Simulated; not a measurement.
System: EuCl₂, 6 atoms in the cell.

Theory: r²SCAN, all-electron LAPW, scalar-relativistic with a first-order correction to Dirac's equation for the inner shells Cl 2p, Eu 4p, Eu 4d and those below them, point nucleus in a development build.

k-mesh 4×4×3 Γ-centred; Fermi–Dirac smearing of 0.05 eV; starting moments Eu1 7, Eu2 -7 μB; no spin–orbit coupling.

```
Eu Cl
1.0
     4.92146    0.00000    0.00000
     0.00000    4.92146    0.00000
     0.00000    0.00000    6.96000
Eu Cl
2 4
Direct
  0.00000 0.00000 0.00000
  0.50000 0.50000 0.50000
  0.00000 0.50000 0.25000
  0.50000 0.00000 0.25000
  0.00000 0.50000 0.75000
  0.50000 0.00000 0.75000
```

Q: Is the cell under compression or tension, and by how much?

A: The pressure is -0.19 GPa, so at these settings the cell is stretched and would shrink.

Q: Metal or insulator on this mesh?

A: Gapped, with 1.60 eV between the highest filled and lowest empty level on the mesh.

A gap read on the mesh is an upper bound of this method's gap, since the mesh can miss a band edge. The cell is a model and need not be the structure known for this compound. Spin–orbit coupling is left out; with heavy elements it can shift the gap and split levels by tenths of an eV. With an open f shell the self-consistent state may not be the lowest one. Semilocal functionals give gaps that mostly lie well below measured ones.
